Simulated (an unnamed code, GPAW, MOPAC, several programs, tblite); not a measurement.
What each method gives for TiOSe (Janus 2H monolayer)

TiOSe as a Janus 2H monolayer, relaxed with r2SCAN in the unnamed code, was computed with several methods. In-plane lattice: a = 3.154 Å, b = 3.154 Å, γ = 120.0°; thickness between the outer nuclei 2.67 Å. Around Ti lie 3 O at 2.01 Å and 3 Se at 2.58 Å; around O lie 3 Ti at 2.01 Å and 1 Se at 2.67 Å; around Se lie 3 Ti at 2.58 Å and 1 O at 2.67 Å. The cell comes from a prototype generator: it can be a known phase or a hypothetical one. Spin polarisation is off.

```xyz
3
Lattice="3.1536 0.0000 0.0000 -1.5768 2.7311 0.0000 0.0000 0.0000 30.1661" Properties=species:S:1:pos:R:3 pbc="T T F"
Ti    0.0000    1.8207    9.3248
O     1.5768    0.9104   10.1729
Se    1.5768    0.9104    7.5023
```
The sheet repeats along a and b alone.

Gaps and times are for a single point on this cell. Times are rough, from shared hosts (Arm Neoverse V1), and each method has its own mesh and cell size. PM7 (MOPAC): levels, charges or heat of formation failed a check of plausibility, so no values are given. PM6 (MOPAC), PM7 (MOPAC), GFN1-xTB (tblite), GFN2-xTB (tblite) treat a cluster of cells at its zone centre, which samples few k points: where these miss a band edge, the gap comes out too large for that reason alone. Gaps from k meshes are read at a limited set of points (mesh, symmetry points, PBE's band edges), so each method's own least gap may be somewhat smaller. xTB and the PM methods were fitted mostly to molecules, and can miss a solid's gap by electronvolts. Minimal bases can be far off for gaps. GLLB-SC's gap includes the derivative discontinuity. d marks a direct gap, i an indirect one (no mark: not told apart), a dash a value that wasn't computed or didn't pass its checks.

```json
{"method": "GFN1-xTB (tblite)", "kind": "tight binding", "gap (eV)": "0.28", "atoms computed": "48"}
{"method": "GFN2-xTB (tblite)", "kind": "tight binding", "gap (eV)": "0.14", "atoms computed": "48"}
{"method": "light PBE (260 eV and a coarse mesh)", "kind": "light plane-wave", "gap (eV)": "0.07 i", "atoms computed": "3", "processor time": "4 s"}
{"method": "PM7 (MOPAC)", "kind": "semi-empirical", "gap (eV)": "–", "atoms computed": "48"}
{"method": "PBE/single zeta (GPAW)", "kind": "small basis", "gap (eV)": "0.08 i", "atoms computed": "3"}
{"method": "PBE", "kind": "semilocal", "gap (eV)": "0.11 i", "atoms computed": "3", "processor time": "16 s"}
{"method": "r2SCAN", "kind": "semilocal", "gap (eV)": "0.30 i", "atoms computed": "3", "processor time": "36 s"}
{"method": "PM6 (MOPAC)", "kind": "semi-empirical", "gap (eV)": "3.11", "atoms computed": "48"}
{"method": "GLLB-SC (GPAW)", "kind": "model potential", "gap (eV)": "0.54", "atoms computed": "3"}
```

Against r2SCAN (0.30 eV) and with closed or daggered gaps left aside, the nearest gap at the points sampled is that of GFN1-xTB (tblite) (-0.02 eV) and the farthest that of PM6 (MOPAC) (+2.81 eV). r2SCAN is only a yardstick of convenience: semilocal gaps usually lie below measured ones, which GLLB-SC and hybrids aim to mend.

The runs are scalar-relativistic, without spin-orbit coupling.
